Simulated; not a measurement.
## Eu4LuGa15: frames of a relaxation, Lu_Ga, charge +0, atoms relaxed at the host's cell

Computed with a plane-wave PAW code (scalar-relativistic, PAW set soft_2): PBE, collinear spin, 420 eV cutoff, k-mesh 4×4×2 shifted by half a step.

Positions in Å and forces in eV/Å; free energies count from the last frame.

```
20
Lattice="4.434 -4.434 0.000 -4.434 -4.434 0.000 0.000 0.000 -10.614" Properties=species:S:1:pos:R:3:forces:R:3 pbc="T T T" step=1 dE=0.222eV
Eu    0.000    0.000    0.000    0.234    0.044    0.352
Eu    2.217   -2.217   -5.307   -0.013    0.182   -0.326
Eu    0.000   -4.434    0.000   -0.200   -0.021    0.350
Eu   -2.217   -2.217   -5.307    0.002   -0.169   -0.309
Lu    2.204   -4.428   -2.630    0.154    0.079   -0.176
Ga    0.000   -2.217   -7.960   -0.005    0.001    0.009
Ga   -2.217   -4.434   -2.653   -0.085    0.019    0.105
Ga    0.000   -6.651   -7.960   -0.004    0.002    0.004
Ga    0.069   -2.202   -2.626   -0.219    0.047   -0.061
Ga    2.217   -4.434   -7.960    0.007   -0.001    0.010
Ga    0.040   -6.658   -2.677   -0.100   -0.014    0.189
Ga   -2.217   -4.434   -7.960    0.006    0.001    0.010
Ga   -2.173   -2.212   -1.223   -0.064   -0.660    0.368
Ga    0.000   -4.434   -6.550   -0.081    0.007    0.193
Ga   -2.206   -6.636   -1.196    0.200    0.515    0.175
Ga   -4.434   -4.434   -6.550    0.113   -0.002    0.037
Ga   -2.217   -2.217   -9.370   -0.005   -0.106    0.031
Ga   -0.042   -4.422   -4.029   -0.400    0.003   -0.688
Ga   -2.217   -6.651   -9.370   -0.004    0.103    0.173
Ga   -4.435   -4.436   -4.069    0.463   -0.029   -0.446
```

```
20
Lattice="4.434 -4.434 0.000 -4.434 -4.434 0.000 0.000 0.000 -10.614" Properties=species:S:1:pos:R:3:forces:R:3 pbc="T T T" step=4 dE=0.001eV
Eu    0.038    0.002    0.128   -0.010   -0.001    0.010
Eu    2.225   -2.180   -5.421    0.003   -0.009   -0.007
Eu   -0.031   -4.432    0.125    0.009    0.000    0.005
Eu   -2.208   -2.250   -5.421    0.003    0.008   -0.008
Lu    2.221   -4.432   -2.648   -0.010   -0.001    0.002
Ga   -0.005   -2.217   -7.954    0.000   -0.002    0.001
Ga   -2.222   -4.432   -2.646    0.006    0.001   -0.001
Ga   -0.005   -6.646   -7.954   -0.001    0.003    0.001
Ga    0.008   -2.213   -2.647   -0.001   -0.005    0.000
Ga    2.233   -4.433   -7.954   -0.002    0.000   -0.001
Ga    0.007   -6.651   -2.648    0.000    0.005    0.002
Ga   -2.195   -4.432   -7.954    0.003    0.000   -0.001
Ga   -2.210   -2.281   -1.170    0.001    0.002   -0.008
Ga    0.014   -4.431   -6.572    0.005    0.000   -0.005
Ga   -2.210   -6.583   -1.170    0.002   -0.001   -0.008
Ga   -4.405   -4.431   -6.583    0.000    0.000    0.005
Ga   -2.223   -2.223   -9.330   -0.003    0.004    0.000
Ga   -0.069   -4.432   -4.118    0.000    0.000    0.013
Ga   -2.223   -6.642   -9.330   -0.003   -0.004    0.000
Ga   -4.369   -4.432   -4.130   -0.002    0.000    0.001
```

```
20
Lattice="4.434 -4.434 0.000 -4.434 -4.434 0.000 0.000 0.000 -10.614" Properties=species:S:1:pos:R:3:forces:R:3 pbc="T T T" step=11 dE=0.000eV
Eu    0.027    0.002    0.137    0.005    0.000   -0.007
Eu    2.236   -2.182   -5.422    0.001    0.000    0.007
Eu   -0.037   -4.432    0.123    0.000    0.000   -0.005
Eu   -2.198   -2.247   -5.424    0.000    0.000    0.009
Lu    2.215   -4.432   -2.645   -0.001    0.001   -0.006
Ga   -0.029   -2.222   -7.953   -0.003    0.000   -0.001
Ga   -2.239   -4.430   -2.649   -0.006   -0.001    0.004
Ga   -0.030   -6.639   -7.953   -0.003    0.000   -0.001
Ga    0.011   -2.211   -2.647    0.000   -0.004    0.000
Ga    2.261   -4.433   -7.955    0.001    0.000    0.000
Ga    0.011   -6.654   -2.647    0.001    0.004    0.000
Ga   -2.157   -4.434   -7.955    0.002    0.000    0.000
Ga   -2.206   -2.282   -1.170   -0.002   -0.003    0.007
Ga    0.053   -4.430   -6.563    0.004    0.000    0.012
Ga   -2.206   -6.580   -1.172    0.000    0.003    0.005
Ga   -4.363   -4.431   -6.592    0.001    0.001   -0.001
Ga   -2.255   -2.224   -9.330    0.000    0.000   -0.003
Ga   -0.083   -4.432   -4.107    0.001    0.000   -0.011
Ga   -2.254   -6.643   -9.332   -0.002   -0.001   -0.001
Ga   -4.385   -4.432   -4.139   -0.001    0.000   -0.008
```

Caveats: 4f shell without a U, which puts 4f levels too near the Fermi level; open f or d shells may hold a state above the lowest.

Wall times: PBE single point (20 atoms), 8 s; PBE cell relaxation (5 atoms), 45 s; PBE relaxation (20 atoms), 9.1 min. They ran on 8 threads of Intel Xeon 6975P-C (Granite Rapids). Launch command: `dft run input.yaml --threads 8 --pin off --max-ram 14336MiB --backend cpu --events-out ev --progress --plain --runs-dir out`. Each time covers all that its run computed. The machines were shared, so the times are rough. The program was a development build.
